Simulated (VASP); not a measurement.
# SnS₂, excitons by G0W0 and the Bethe-Salpeter equation: which settings are enough?

SnS₂, sheet, 3 atoms in the cell. PBE, G0W0 and BSE; PAW potentials S_GW, Sn_d_GW (PBE set). VASP 6.6.1.

Wanted: first bright excitation within 0.08 eV; binding of the first excitation within 0.15 eV.

GW step before the BSE: G0W0.

POSCAR of the starting run:
```
SnS2
1.0
    3.6390000000      0.0000000000      0.0000000000
   -1.8195000000     -3.1514664444      0.0000000000
    0.0000000000      0.0000000000    -14.9339999997
S Sn
2 1
Direct
    0.0000000000      0.0000000000      0.4017677782
    0.3333333334      0.6666666666      0.5982322218
    0.6666666667      0.3333333333      0.5000000000
```

The series start from Conduction bands in the pairs: 4; Valence bands in the pairs: 4; k mesh: 4 × 4 × 1; Vacuum (Å): 12. Each series keeps the choices made before it, and each single choice may use up half of a tolerance. Times cover all steps of a run.

## Conduction bands in the pairs

| Conduction bands in the pairs | First bright excitation (eV) | Binding of the first excitation (eV) | Time (s) |
|---|---|---|---|
| 1 | 3.045 | 1.22 | 37 |
| 2 | 3.044 | 1.22 | 37 |
| 4 | 3.043 | 1.22 | 37 |
| 6 (reference) | 3.043 | 1.22 | 38 |

Chosen: 1, the loosest value from which every tighter one stays within half of the tolerance.

## Valence bands in the pairs

| Valence bands in the pairs | First bright excitation (eV) | Binding of the first excitation (eV) | Time (s) |
|---|---|---|---|
| 1 | 3.054 | 1.21 | 37 |
| 2 | 3.053 | 1.21 | 37 |
| 3 | 3.046 | 1.22 | 37 |
| 4 (reference) | 3.045 | 1.22 | 37 |

Chosen: 1.

## k mesh

| k mesh | First bright excitation (eV) | Binding of the first excitation (eV) | Time (s) |
|---|---|---|---|
| 4 × 4 × 1 | 3.054 | 1.21 | 37 |
| 6 × 6 × 1 | 2.788 | 1.02 | 68 |
| 8 × 8 × 1 | 2.724 | 0.85 | 147 |
| 10 × 10 × 1 (reference) | 2.755 | 0.73 | 283 |

Chosen: 10 × 10 × 1; the next looser run is off by more than half of the tolerance, so convergence isn't shown beyond this value.

## Vacuum (Å)

| Vacuum (Å) | First bright excitation (eV) | Binding of the first excitation (eV) | Time (s) |
|---|---|---|---|
| 8 | 2.775 | 0.59 | 211 |
| 12 | 2.755 | 0.73 | 283 |
| 16 | 2.737 | 0.83 | 346 |
| 20 (reference) | 2.760 | 0.91 | 456 |

Chosen: 20; the next looser run is off by more than half of the tolerance, so convergence isn't shown beyond this value.

## All choices together

| Input | First bright excitation (eV) | Binding of the first excitation (eV) | Time (s) |
|---|---|---|---|
| chosen settings | 2.760 | 0.91 | 456 |
| reference settings throughout | 2.751 | 0.96 | 474 |

The chosen settings stay within the tolerance of the reference run, but the reference itself isn't shown to be converged in: k mesh, Vacuum (Å).

## The input

INCAR.step1:
```
  EDIFF = 1E-8
  ENCUT = 260
  ISMEAR = 0
  KPAR = 4
  LASPH = T
  LCHARG = F
  LWAVE = T
  PREC = Accurate
  SIGMA = 0.02
```

INCAR.step2, as INCAR.step1 but for:
```
- EDIFF = 1E-8
+ ALGO = Exact
+ EDIFF = 1E-7
+ ISTART = 1
+ LOPTICS = T
+ NBANDS = 133
+ NEDOS = 2000
+ NELM = 1
```

INCAR.step3:
```
  ALGO = EVGW0
  ENCUT = 260
  ENCUTGW = 80
  ISMEAR = 0
  ISTART = 1
  KPAR = 4
  LASPH = T
  LCHARG = F
  LWAVE = T
  NBANDS = 133
  NBANDSGW = 33
  NELMGW = 1
  NOMEGA = 96
  OMEGAMAX = 20
  PREC = Accurate
  PRECFOCK = Fast
  SIGMA = 0.02
```

INCAR.step4:
```
  ALGO = BSE
  ANTIRES = 0
  CSHIFT = 0.15
  ENCUT = 260
  ENCUTGW = 80
  IBSE = 2
  ISMEAR = 0
  ISTART = 1
  KPAR = 4
  LASPH = T
  LCHARG = F
  LWAVE = F
  NBANDS = 133
  NBANDSO = 1
  NBANDSV = 1
  NBSEEIG = 4
  NOMEGA = 1000
  OMEGAMAX = 25
  PREC = Accurate
  PRECFOCK = Fast
  SIGMA = 0.02
```

KPOINTS:
```
Automatic mesh
0
Gamma
  10 10 1
  0 0 0
```

POSCAR:
```
SnS2
1.0
    3.6390000000      0.0000000000      0.0000000000
   -1.8195000000     -3.1514664444      0.0000000000
    0.0000000000      0.0000000000    -22.9339999997
S Sn
2 1
Direct
    0.0000000000      0.0000000000      0.4360338362
    0.3333333334      0.6666666666      0.5639661638
    0.6666666667      0.3333333333      0.5000000000
```

Commands (each step's output is kept before the next begins):
```
cat potpaw_PBE.64/S_GW/POTCAR potpaw_PBE.64/Sn_d_GW/POTCAR > POTCAR
cp INCAR.step1 INCAR
mpirun -np 4 vasp_std > vasp.out
cp INCAR.step2 INCAR
mpirun -np 4 vasp_std > vasp.out
cp INCAR.step3 INCAR
mpirun -np 4 vasp_std > vasp.out
cp INCAR.step4 INCAR
mpirun -np 4 vasp_std > vasp.out
```

Limits: The Coulomb interaction isn't cut off between the sheet's copies, so the quasiparticle gap and the binding go on moving with the vacuum; bands, mesh and cutoff of the G0W0 step are small, so absolute energies aren't converged; the pairs hold 1 valence and 1 conduction bands, and what lies beyond is missing from ε.

The chosen input took VASP 6.6.1 456 s on 4 cores (Intel Xeon 6975P-C (Granite Rapids)), a shared host.
